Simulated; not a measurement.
Computed with DFT PBE, scalar-relativistic, plane waves, PAW. Cutoff 420 eV, Γ-centred meshes of about 0.25 Å⁻¹ or finer for metals and 0.3 Å⁻¹ for insulators (2π included), Gaussian smearing. No spin polarisation.

Temperature and zero-point effects are left out.

Two forms of Mo2W were relaxed alike.

A.

```
Mo W
1.0
     0.00000    2.24224    6.71886
     1.58486    0.00000    6.71886
     1.58486    2.24224    0.00000
Mo W
2 1
Direct
  0.66692 0.66692 0.33308
  0.33308 0.33308 0.66692
  0.00000 0.00000 0.00000
```

B.

```
Mo W
1.0
     3.16963    0.00000    0.00000
     0.00000    3.16963    0.00000
     0.00000    0.00000    9.49153
Mo W
4 2
Direct
  0.50000 0.00000 0.75086
  0.00000 0.50000 0.24914
  0.50000 0.00000 0.08260
  0.00000 0.50000 0.91740
  0.50000 0.00000 0.41590
  0.00000 0.50000 0.58410
```

**Question.** Which form is favoured at zero pressure, and by what margin per atom?

**Answer.** They are level within the accuracy (4 meV/atom apart, with B the lower in these runs). A has Mo and W ordered on bcc sites, space group Fmmm (No. 69), 15.9 Å³/atom and no gap on its mesh; B has Mo and W ordered on bcc sites, space group P4/nmm (No. 129), 15.9 Å³/atom and no gap. Counting all near atoms (those within 1.25 times the shortest distance at each site; a plus sign parts nearer from farther groups), A and B both have Mo 8+6, W 8+6. Both come from trial cells of a structure search.

For metals, differences of a few meV/atom aren't resolved. These runs have no spin–orbit coupling, which can matter for W. Trial moments fell under 0.15 μB along the way in Fmmm and P4/nmm; another start might hold them. Cells relaxed within their symmetry can be saddle points.

Wall-clock times with 3 to 6 atoms in the input, where recorded: PBE single point (2 runs), 21 to 30 s each; PBE cell relaxation (2 runs), 2.8 to 5.7 min each. They ran on one thread of Intel Xeon at 2.5 GHz (Skylake/Cascade Lake). Launch command: `dft run input.yaml --threads 1 --pin off --max-ram 2560MiB --backend cpu --events-out ev --progress --plain --runs-dir out`. The times give a sense of scale, and aren't a controlled comparison. The hosts were shared, so the times are rough. The program was a development build.
